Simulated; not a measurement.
Method: DFT PBE, scalar-relativistic, plane waves, PAW, and for the lanthanide a 4f-in-core norm-conserving potential. Settings: cutoff 690 eV, Γ-centred meshes spaced at most about 0.3 Å⁻¹, and about 0.25 Å⁻¹ or finer for metals (2π included), Gaussian smearing. No spin polarisation.

Each guess is relaxed in cell and atoms at zero pressure, on a coarse mesh first where it starts far from rest and then on a converged one. The steps can't lower the symmetry of the start, but it can rise. Energies are static (0 K, no zero-point motion).

This guess for TmB2 isn't its lowest structure:

```
CELL_PARAMETERS angstrom
4.19416 0.00000 0.00000
-2.09708 3.63225 0.00000
0.00000 0.00000 4.97670
ATOMIC_POSITIONS crystal
Tm 0.66667 0.33333 0.75000
Tm 0.33333 0.66667 0.25000
B 0.66667 0.33333 0.25000
B 0.33333 0.66667 0.75000
B 0.00000 0.00000 0.00000
B 0.00000 0.00000 0.50000
```

**Question.** What does it relax into?

**Answer.** P6_3/mmc at 12.6 Å³/atom → P6_3/mmc (Ni2In type) at 12.8 Å³/atom. Conventional cell: a = 4.129 Å, c = 5.192 Å. Around Tm lie 3 B at 2.38 Å and 8 B at 2.60–2.71 Å; B on a site of symmetry -6m2 is surrounded by 3 Tm at 2.38 Å, 2 Tm at 2.60 Å and 6 B at 2.71 Å; B on a site of symmetry -3m is surrounded by 8 B at 2.60–2.71 Å and 6 Tm at 2.71 Å.

```yaml
crystal:
  lattice:
    - [4.12924, 0.00000, 0.00000]
    - [-2.06462, 3.57603, 0.00000]
    - [0.00000, 0.00000, 5.19206]
  atoms:
    - { symbol: Tm, position: [0.66667, 0.33333, 0.75000] }
    - { symbol: Tm, position: [0.33333, 0.66667, 0.25000] }
    - { symbol: B, position: [0.66667, 0.33333, 0.25000] }
    - { symbol: B, position: [0.33333, 0.66667, 0.75000] }
    - { symbol: B, position: [0.00000, 0.00000, 0.00000] }
    - { symbol: B, position: [0.00000, 0.00000, 0.50000] }
```

**Question.** How far does this end lie above the lowest form of TmB2 relaxed in the same way, and what is that form?

**Answer.** It lies 1.39 eV/atom above the lowest of the 5 forms computed, a structure that the Crystallography Open Database (COD) lists, of the AlB2 type. Space group P6/mmm (No. 191), hexagonal, a = 3.255 Å, c = 3.762 Å. Tm is surrounded by 12 B at 2.66 Å; B has 3 B at 1.88 Å and 6 Tm at 2.66 Å. That form has 11.5 Å³/atom and no gap on its mesh, nor has the guess's end. Counting B atoms around Tm (those within 1.25 times the shortest such distance or 1.15 times the sum of covalent radii, 1.27 where that leaves under three), the guess's end has Tm 11 and the lowest form has Tm 12. The lowest form holds B–B nets (shortest 1.88 Å); in the guess's end the shortest B–B distance is 2.60 Å.

Some structure types and database cells were kept out of the candidates from the start, so a known form may be missing.

The lanthanide is trivalent by construction, without f bands, f moments or other valences.
